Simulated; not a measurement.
All numbers below come from DFT PBE, scalar-relativistic, plane waves, PAW. Several structures of SrAgI₃ were relaxed, and the powder pattern of one of them was computed from 10° to 70° in 2θ (λ = 1.5406 Å; lines under 1 % are left out).

Cu Kα1 powder pattern (kinematic, no thermal factors).
```csv
2θ (°),relative intensity
15.24,37
21.62,8
26.56,72
30.76,100
34.50,20
37.91,4
44.06,73
46.88,10
49.59,2
52.18,33
54.69,25
57.12,4
59.49,2
64.07,12
66.29,6
```

Question: Which structure gives it?
A.

```cif
data_structure
_symmetry_space_group_name_H-M 'Cm'
_symmetry_Int_Tables_number 8
_cell_length_a 8.9517
_cell_length_b 8.6754
_cell_length_c 8.6072
_cell_angle_alpha 90.000
_cell_angle_beta 117.769
_cell_angle_gamma 90.000
_cell_volume 591.45
loop_
_atom_site_label
_atom_site_type_symbol
_atom_site_symmetry_multiplicity
_atom_site_Wyckoff_symbol
_atom_site_fract_x
_atom_site_fract_y
_atom_site_fract_z
_atom_site_occupancy
Sr1 Sr 2 a 0.36895 0.50000 0.24762 1
Ag1 Ag 2 a 0.14637 0.50000 0.56237 1
I1 I 4 b 0.19155 0.75669 0.38787 1
I2 I 2 a 0.09714 0.50000 0.85127 1
```

B.

```cif
data_structure
_symmetry_space_group_name_H-M 'Pm-3m'
_symmetry_Int_Tables_number 221
_cell_length_a 5.8089
_cell_length_b 5.8089
_cell_length_c 5.8089
_cell_angle_alpha 90.000
_cell_angle_beta 90.000
_cell_angle_gamma 90.000
_cell_volume 196.01
loop_
_atom_site_label
_atom_site_type_symbol
_atom_site_symmetry_multiplicity
_atom_site_Wyckoff_symbol
_atom_site_fract_x
_atom_site_fract_y
_atom_site_fract_z
_atom_site_occupancy
Sr1 Sr 1 a 0.00000 0.00000 0.00000 1
Ag1 Ag 1 b 0.50000 0.50000 0.50000 1
I1 I 3 c 0.50000 0.50000 0.00000 1
```

C.

```cif
data_structure
_symmetry_space_group_name_H-M 'P4/mmm'
_symmetry_Int_Tables_number 123
_cell_length_a 5.5259
_cell_length_b 5.5259
_cell_length_c 6.7037
_cell_angle_alpha 90.000
_cell_angle_beta 90.000
_cell_angle_gamma 90.000
_cell_volume 204.70
loop_
_atom_site_label
_atom_site_type_symbol
_atom_site_symmetry_multiplicity
_atom_site_Wyckoff_symbol
_atom_site_fract_x
_atom_site_fract_y
_atom_site_fract_z
_atom_site_occupancy
Sr1 Sr 1 b 0.00000 0.00000 0.50000 1
Ag1 Ag 1 a 0.00000 0.00000 0.00000 1
I1 I 1 d 0.50000 0.50000 0.50000 1
I2 I 2 f 0.50000 0.00000 0.00000 1
```

Answer: B. Its strongest line, at 2θ = 30.76°, has d = λ/(2 sin θ) = 2.904 Å and is the (2 0 0) reflection of the conventional Pm-3m cell with a = 5.809 Å. The others have their strongest lines at 15.1° (A); 26.4° (C).

The cells needn't be stable.
